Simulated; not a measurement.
CCl as a chair-type functionalised monolayer at its r2SCAN geometry, run at 3 levels of theory. The calculation is spin-unpolarised, and the structure need not be a phase that has been made.

The r2SCAN input:
```yaml
crystal:
  lattice:
    - [2.9050941869, 0.0, 0.0]
    - [-1.4525470934, 2.5158853662, 0.0]
    - [0.0, 0.0, 31.713733336]
  atoms:
    - { symbol: C, position: [0.3333333333, 0.6666666667, 0.3233707564] }
    - { symbol: C, position: [0.6666666667, 0.3333333333, 0.3072708583] }
    - { symbol: Cl, position: [0.3333333333, 0.6666666667, 0.3783651282] }
    - { symbol: Cl, position: [0.6666666667, 0.3333333333, 0.2522764865] }
  periodic: [true, true, false]
kpoints:
  mp_grid: { grid: [12, 12, 1] }
  band_path:
    path: [[0.0, 0.0, 0.0], [0.5, 0.0, 0.0], [0.3333333333, 0.3333333333, 0.0]]
    npoints: 1
hamiltonian:
  xc: r2scan
scf:
  occupations: { method: fixed }
  n_extra_bands: 5
output:
  forces: true
  stress: true
  eigenvalues: true
```

Main results, then, where recorded, the levels near the gap in eV from the Fermi energy (columns number the bands from 0), one row a point of the path (Γ, M, K):
```
Crystal: 4 atoms, lattice volume = 231.792 Å³
Symmetry: 12 space group operations
Space group: P-3m1 (ITA 164)
```
```
Basis set: ecut = 500 eV, 5875 PW (Γ)
Bands: 16, of which v1, the nominal top of the filled ones, is band 11 counted from 1 (10 counted from 0)
k-points: 19 of 144
Free energy (F): -2667.634140 eV
Fermi energy:    -4.103473 eV
--- Forces (eV/Å), atoms counted from 1 ---
  atom   1  C       0.00000      0.00000      0.00270
  atom   2  C       0.00000      0.00000    -0.00270
  atom   3  Cl      0.00000      0.00000    -0.00108
  atom   4  Cl      0.00000      0.00000      0.00108
--- 2D stress c σ (N/m, compression-positive) ---
        0.040454       0.000000       0.000000
        0.000000       0.040454       0.000000
        0.000000       0.000000       0.000000
  P = ½ c Tr σ = 0.0405 N/m
```
```tsv
band_7	band_8	band_9	band_10	band_11	band_12	band_13
-1.390	-1.390	0.000	0.000	1.767	2.186	3.542
-5.561	-5.438	-2.546	-1.344	1.962	4.104	4.325
-5.654	-4.515	-4.515	-4.182	4.545	4.545	5.646
```

The r2SCAN gap is direct at Γ: 1.77 eV.

Question: In the first input these blocks are replaced (the band path and keys that only write files left aside):
```yaml
kpoints:
  mp_grid: { grid: [9, 9, 1] }
hamiltonian:
  xc: hse06
```
What comes out?

Answer:
```
Basis set: ecut = 420 eV, 4533 PW (Γ)
Bands: 16, of which v1, the nominal top of the filled ones, is band 11 counted from 1 (10 counted from 0)
k-points: 12 of 81
Exchange kernel: α = 0.2500, screened, ω = 0.2079 Å⁻¹, Wigner–Seitz truncation, v(0) = 1046.8929 eV·Å³, q-mesh 9×9×1
hybrid outer 1: dexx = +7.108e-3 eV, tail = 1.13e-5 eV
hybrid outer 2: dexx = +2.249e-7 eV, tail = 4.20e-9 eV, Δε = 1.03e-3 eV, ΔF = 7.88e-3 eV/Å
Free energy (F): -2659.042520 eV
Fermi energy:    -4.630011 eV
--- Forces (eV/Å), atoms counted from 1 ---
  atom   1  C       0.00000      0.00000    -0.15541
  atom   2  C       0.00000      0.00000      0.15541
  atom   3  Cl      0.00000      0.00000    -0.15235
  atom   4  Cl      0.00000      0.00000      0.15235
--- 2D stress c σ (N/m, compression-positive) ---
       -1.991659       0.000000       0.000000
        0.000000      -1.991659       0.000000
        0.000000       0.000000       0.000000
  P = ½ c Tr σ = -1.9917 N/m
```
```tsv
band_7	band_8	band_9	band_10	band_11	band_12	band_13
-1.427	-1.427	0.000	0.000	2.816	3.047	4.041
-5.782	-5.542	-2.672	-1.406	2.950	5.117	5.415
-5.952	-4.683	-4.683	-4.376	5.680	5.680	6.539
```
With HSE06 the gap is 2.82 eV and direct, at Γ. With the atoms held, the mean in-plane stress is -2.0 N/m (compression positive). (The program warns that its thresholds are loose for a hybrid's stress.)

Question: In the first input these blocks are replaced (the band path and keys that only write files left aside):
```yaml
kpoints:
  mp_grid: { grid: [9, 9, 1] }
hamiltonian:
  xc: pbe0
```
What comes out?

Answer:
```
Basis set: ecut = 420 eV, 4533 PW (Γ)
Bands: 16, of which v1, the nominal top of the filled ones, is band 11 counted from 1 (10 counted from 0)
k-points: 12 of 81
hybrid outer 1: dexx = +1.033e-2 eV, tail = 1.73e-5 eV
hybrid outer 2: dexx = +9.091e-7 eV, tail = 6.89e-9 eV, Δε = 1.89e-3 eV, ΔF = 8.18e-3 eV/Å
Free energy (F): -2659.581749 eV
Fermi energy:    -5.008963 eV
--- Forces (eV/Å), atoms counted from 1 ---
  atom   1  C       0.00000      0.00000    -0.15648
  atom   2  C       0.00000      0.00000      0.15648
  atom   3  Cl      0.00000      0.00000    -0.16120
  atom   4  Cl      0.00000      0.00000      0.16120
--- 2D stress c σ (N/m, compression-positive) ---
       -2.058450       0.000000       0.000000
        0.000000      -2.058450       0.000000
        0.000000       0.000000       0.000000
  P = ½ c Tr σ = -2.0584 N/m
```
```tsv
band_7	band_8	band_9	band_10	band_11	band_12	band_13
-1.440	-1.440	0.000	0.000	3.558	3.778	4.686
-5.812	-5.565	-2.690	-1.416	3.701	5.879	6.181
-5.996	-4.710	-4.710	-4.407	6.449	6.449	7.294
```
With PBE0 the gap is 3.56 eV and direct, at Γ. With the atoms held, the mean in-plane stress is -2.1 N/m (compression positive). (The program warns that its thresholds are loose for a hybrid's stress.)

The hybrids run on coarser meshes, which limits their stresses and small splittings of levels.

Totals of different functionals can't be compared.

Wall times with 4 atoms in the input: PBE band structure, 2.9 s; r2SCAN single point, 4.8 s; PBE relaxation, 11 s; r2SCAN relaxation, 19 s; HSE06 single point, 78 s; PBE0 single point, 79 s. They ran on 4 threads of Arm Neoverse V1. Launch command: `dft run input.yaml --threads 4 --pin off --max-ram 5529MiB --backend cpu --events-out ev --progress --plain --runs-dir out`. The times give a sense of scale, and aren't a controlled comparison. The hosts were shared, so the times are rough. The program was a development build.
